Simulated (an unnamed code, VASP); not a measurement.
BeSe: VASP beside the unnamed code

POSCAR

```
BeSe
1.0
    0.0000000000      2.5307051843      2.5307051843
    2.5307051843      0.0000000000      2.5307051843
    2.5307051843      2.5307051843      0.0000000000
Be Se
1 1
Direct
    0.0000000000      0.0000000000      0.0000000000
    0.2500000000      0.2500000000      0.2500000000
```

File INCAR.step1:

```
ALGO     = Normal         # electronic algorithm
EDIFF    = 1E-5           # SCF threshold, eV
ENCUT    = 520            # plane-wave cutoff, eV
GGA      = PE             # functional
ISIF     = 2              # what is computed and relaxed
ISMEAR   = 0              # smearing method
LASPH    = True           # aspherical terms in the spheres
LREAL    = False          # projectors in reciprocal space
LWAVE    = True           # write WAVECAR
NBANDS   = 11             # bands
NELM     = 100            # most SCF steps
PREC     = Accurate       # precision mode
SIGMA    = 0.01           # smearing width, eV
```

Contents of INCAR.step2:

```
ALGO     = Normal         # electronic algorithm
EDIFF    = 1E-7           # SCF threshold, eV
ENCUT    = 520            # plane-wave cutoff, eV
GGA      = PE             # functional
HFSCREEN = 0.2079         # screening, 1/A
ISIF     = 2              # what is computed and relaxed
ISMEAR   = 0              # smearing method
ISTART   = 1            
LASPH    = True           # aspherical terms in the spheres
LCHARG   = True           # write CHGCAR
LELF     = True           # ELF
LHFCALC  = True           # exact exchange
LREAL    = False          # projectors in reciprocal space
LVHAR    = True         
LWAVE    = False          # write WAVECAR
NBANDS   = 11             # bands
NELM     = 100            # most SCF steps
PREC     = Accurate       # precision mode
PRECFOCK = Normal       
SIGMA    = 0.01           # smearing width, eV
```

The input KPOINTS:

```
k-points
0
Gamma
  6 6 6
```

Input for the unnamed code:

```yaml
crystal:
  lattice:
    - [0.0, 2.5307051843, 2.5307051843]
    - [2.5307051843, 0.0, 2.5307051843]
    - [2.5307051843, 2.5307051843, 0.0]
  atoms:
    - { symbol: Be, position: [0.0, 0.0, 0.0] }
    - { symbol: Se, position: [0.25, 0.25, 0.25] }
kpoints:
  mp_grid: { grid: [6, 6, 6] }
  band_path:
    path:
      - [0.0, 0.0, 0.0]
      - [-0.5, -0.5, 0.0]
      - [-0.375, -0.375, 0.25]
      - [-0.375, 0.0, 0.375]
      - [0.0, 0.0, 0.5]
      - [-0.5, -0.25, 0.25]
      - [0.0, 0.5, 0.5]
    npoints: 1
hamiltonian:
  xc: hse06
scf:
  occupations: { method: fixed }
  n_extra_bands: 4
output:
  forces: true
  stress: true
  eigenvalues: true
```

Change from the starting cell: hydrostatic strain -1.9%.

Alike in both runs: task single point; functional HSE06; k mesh 6 × 6 × 6; no spin polarisation.

```csv
,VASP,unnamed code
version,VASP 6.6.1,unnamed code
potentials or method,"VASP PAW PBE potentials, release 64 (Be, Se)","plane waves, PAW"
plane-wave cutoff (eV),520,420
occupations,"gaussian, width 0.01 eV",fixed
valence electrons in the cell,8,18
```

```tsv
	VASP	unnamed code	unnamed code less VASP
gap on the k mesh at the Fermi level (eV)	3.36	3.35	-0.008
pressure (GPa)	4.4	4.5	+0.11
```

The two sets of potentials don't hold the same shells in valence. The unnamed code warned: «stress_exchange_threshold_loose».

Caveats: the PAW data sets were made with another functional, which shifts forces and pressure a little (VASP). A k mesh can miss the band edges.

How long it took:

- unnamed code: 54 s of wall time on 4 threads (processor not recorded), started by `dft run input.yaml --threads 4 --pin off --max-ram 3686MiB --backend cpu --events-out ev --progress --plain --runs-dir out`.

Each time is that of a single run on a host shared with other jobs, which can slow it. A run may also have computed things that aren't shown. The unnamed code was a development build.
